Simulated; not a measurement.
CaCl2 in the 3R-MoS2 structure, relaxed with r2SCAN+rVV10, was run under altered settings. All numbers are computed, without spin polarisation but where a row says otherwise.

```yaml
crystal:
  lattice:
    - [1.94189, 1.12115, 6.21490]
    - [-1.94189, 1.12115, 6.21490]
    - [0.00000, -2.24230, 6.21490]
  atoms:
    - { symbol: Ca, position: [0.00005, 0.00005, 0.00005] }
    - { symbol: Cl, position: [0.41975, 0.41975, 0.41975] }
    - { symbol: Cl, position: [0.24687, 0.24687, 0.24687] }
```

The base run's other keys:
```yaml
kpoints:
  mp_grid: { grid: [4, 4, 4] }
hamiltonian:
  xc: hse06
scf:
  occupations: { method: fixed }
  n_extra_bands: 4
```

It takes 14 iterations with 1605 plane waves at 420 eV and 13 k points, and leaves a mean stress of +1.03 GPa. The gap over this mesh is 5.724 eV. It ran on 4 threads of Arm Neoverse N1, on a shared host.

Outcomes, with energy and stress as changes against the base:
```tsv
setting	outcome	ΔF (meV/atom)	Δ mean stress (GPa)	gap on the mesh (eV)	iterations	wall time
PBE hybrid, exx coeff 0.75, omega 0.1 1/Å	converged	–	-0.9	9.695	18	34 s
PBE hybrid, exx coeff 0.05, omega 0.2078 1/Å	converged	–	+0.3	4.594	10	25 s
PBE hybrid, exx coeff 0.5, omega 0.2078 1/Å	converged	–	-0.4	7.154	18	32 s
PBE hybrid, exx coeff 1.5, omega 0.1 1/Å	refused	–	–	–	–	0.04 s
scf.occupations: methfessel_paxton 0.001	converged	0.0	0.0	5.724	15	29 s
```
A dash marks a value that wasn't obtained or can't be compared. Stress is positive in compression. The base took 27 s.

- PBE hybrid, exx coeff 0.75, omega 0.1 1/Å. That is 75 % exact exchange, screened with ω = 0.1 1/Å, against HSE06's 25 % screened at 0.208 1/Å. The mean stress moves by -0.9 GPa and the gap on the mesh by +3.971 eV (to 9.695). Totals of different functionals aren't comparable. The program warns that on this mesh the truncation of the exchange isn't bounded, so part of the change can be an error of the mesh.
- PBE hybrid, exx coeff 0.05, omega 0.2078 1/Å. That is 5 % exact exchange, screened with ω = 0.2078 1/Å, against HSE06's 25 % screened at 0.208 1/Å. The mean stress moves by +0.3 GPa and the gap on the mesh by -1.130 eV (to 4.594). Totals of different functionals aren't comparable.
- PBE hybrid, exx coeff 0.5, omega 0.2078 1/Å. That is 50 % exact exchange, screened with ω = 0.2078 1/Å, against HSE06's 25 % screened at 0.208 1/Å. The mean stress moves by -0.4 GPa and the gap on the mesh by +1.430 eV (to 7.154). Totals of different functionals aren't comparable.
- PBE hybrid, exx coeff 1.5, omega 0.1 1/Å. The input is refused before any iteration. Error: invalid value for `hamiltonian.xc.exx.coeff`: must be finite and in (0, 1]; got 1.5

Within 1 meV an atom, 0.1 GPa and 0.005 eV of the base stay: scf.occupations: methfessel_paxton 0.001.

The program warns that its thresholds are loose for a hybrid's stress.

The meshes of the hybrids are coarse, so their gaps aren't converged to the digits shown.
